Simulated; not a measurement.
Method: PBE, with U_eff = 6.56 eV on Mn d (all-electron-ortho-atomic projectors), collinear spin; PAW, plane waves to 420 eV, 5×5×5 Γ-centred mesh, fermi-dirac occupations (width 0.0775 eV), atoms fixed.

Computed maps in the lattice plane spanned by b (left to right, 6.31 Å, 19 points from zero) and c (bottom to top, 6.31 Å, 19 points from zero), 60° apart, at height 0.797 along a. The fields are smooth PAW ones with compensation charges, not the true ones near nuclei.

Valence density. Digits on a logarithmic scale: 0 up to 0.03 e/Å³, each further digit a factor of 1.6, 9 from 1.3 e/Å³ up:
```
4677642223566643223
4799964224678876322
3799996324688888632
2599998523688778863
2369999632578757874
3236898632368877886
4113465421146888886
4100123210024678876
3100000000001356665
2110000000001223443
2332100000012332222
3565420000024665322
4699852000035898642
4799995200026999964
4699998410014899996
5579999520003699997
5567999631001369997
5555676531111235776
4555444322344322344
```

Spin density. Ten even steps from '0' (-0.14 e/Å³) to '9' (0.09 e/Å³):
```
6666665555555555555
5543555555555555555
5650165555555555555
5669496655555555555
5566236655555555555
5555545555555555555
5555555555555555555
5555555555555555555
5555555555555555555
5555555555555555555
5555555555555555555
5665555555555566555
5666555555555566555
6569355555555439656
6641335555555524156
7752196555555569036
8975466655555566546
7997656655555556656
6787665555555555556
```

Task: The cell is Cs₂MnF₆. Which atoms lie within 0.2 Å of this plane, and where (fractions of b and c)?

Result: F at (0.20, 0.20), F at (0.20, 0.80), F at (0.80, 0.20). The whole cell:
```yaml
crystal:
  lattice:
    - [0.00000, 4.45974, 4.45974]
    - [4.45974, 0.00000, 4.45974]
    - [4.45974, 4.45974, 0.00000]
  atoms:
    - { symbol: Mn, position: [0.00000, 0.00000, 0.00000] }
    - { symbol: Cs, position: [0.25000, 0.25000, 0.25000] }
    - { symbol: Cs, position: [0.75000, 0.75000, 0.75000] }
    - { symbol: F, position: [0.79679, 0.20321, 0.20321] }
    - { symbol: F, position: [0.20321, 0.79679, 0.79679] }
    - { symbol: F, position: [0.20321, 0.79679, 0.20321] }
    - { symbol: F, position: [0.79679, 0.20321, 0.79679] }
    - { symbol: F, position: [0.20321, 0.20321, 0.79679] }
    - { symbol: F, position: [0.79679, 0.79679, 0.20321] }
```

Magnetic state (reached from a saved solution, and it need not be the lowest): Mn1 up.

Origin: a known structure type with other elements, at an estimated volume, so it need not be a known compound.

Run time: the run behind this (9 atoms in its input) needed 52 s on 2 threads (processor not recorded). The program was a development build.
